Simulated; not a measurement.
**WSe2: the cell at several levels of theory**

The task here is to estimate one member of a computed series from the others.

The runs shown are made with an electronic-structure code. PAW datasets, plane waves, zero pressure. (Simulation; spin polarisation is off.)

**The structure to begin with**

In-plane lattice: a = 3.809 Å, b = 3.809 Å, γ = 120.0°; thickness between the outer nuclei 3.72 Å. W has 6 Se at 2.88 Å; Se has 3 W at 2.88 Å.

As a file:

```cif
data_structure
_symmetry_space_group_name_H-M 'P 1'
_symmetry_Int_Tables_number 1
_cell_length_a 3.8089
_cell_length_b 3.8089
_cell_length_c 18.0000
_cell_angle_alpha 90.000
_cell_angle_beta 90.000
_cell_angle_gamma 120.000
_cell_volume 226.15
loop_
_atom_site_label
_atom_site_type_symbol
_atom_site_fract_x
_atom_site_fract_y
_atom_site_fract_z
_atom_site_occupancy
W1 W 0.33333 0.66667 0.50000 1
Se1 Se 0.66667 0.33333 0.60330 1
Se2 Se 0.66667 0.33333 0.39670 1
```
Two periodic directions, a and b.

Set-up of the first run:

Input file input.yaml:

```yaml
crystal:
  lattice:
    - [3.80886081, 0.0, 0.0]
    - [-1.904430405, 3.2985702209, 0.0]
    - [0.0, 0.0, 18.0]
  atoms:
    - { symbol: W, position: [0.3333333333, 0.6666666667, 0.5] }
    - { symbol: Se, position: [0.6666666667, 0.3333333333, 0.6033024367] }
    - { symbol: Se, position: [0.6666666667, 0.3333333333, 0.3966975633] }
  periodic: [true, true, false]
kpoints:
  mp_grid: { grid: [12, 12, 1] }
hamiltonian:
  xc: pbe
scf:
  occupations: { method: fermi_dirac, width: 0.02 }
relax:
  f_tol: 0.005
  cell: {}
output:
  write_density: true
  write_potential: true
  elf: true
  volumetric_format: npy
```

Among the steps run: PBE: cell and atoms; Relaxation with r2SCAN; Relaxation with PBEsol; Relaxing with LDA; Relaxation with HSE06.

One table of the session follows, with a row left open; its other results are not shown here.

| level | a (Å) | area (Å²/atom) |
| --- | --- | --- |
| PBE | 3.320 | 3.182 |
| r2SCAN | 3.314 | 3.171 |
| PBEsol | ? | ? |
| LDA | 3.247 | 3.044 |
| HSE06 | 3.286 | 3.118 |

Q: Estimate the row for PBEsol from the others.

**Answer.** a (Å): 3.270; area (Å²/atom): 3.087. In the column «a (Å)» it lies between LDA (3.247) and HSE06 (3.286).

What this shows: The first relaxation changed the area by -24.0 % from the start. LDA gives the smallest cell and PBE the largest; they differ by 4.5 % in area, a mean of 2.2 % in length. The meshes differ: PBE 12×12×1, r2SCAN 12×12×1, PBEsol 12×12×1, LDA 12×12×1, HSE06 6×6×1.

To keep in mind: Warnings in the runs' records: band table not solved further, slab cell height set, xc potential rough in thin density.

Wall times with 3 atoms in the input: r2SCAN relaxation, 33 s; LDA relaxation, 33 s; PBEsol relaxation, 37 s; PBE relaxation, 44 s; HSE06 relaxation, 3.2 min. They ran on one NVIDIA H100 GPU, with 2 threads of AMD EPYC 7R13 (Zen 3). Each time covers all that its run computed. The hosts were shared with other jobs. The program was a development build.
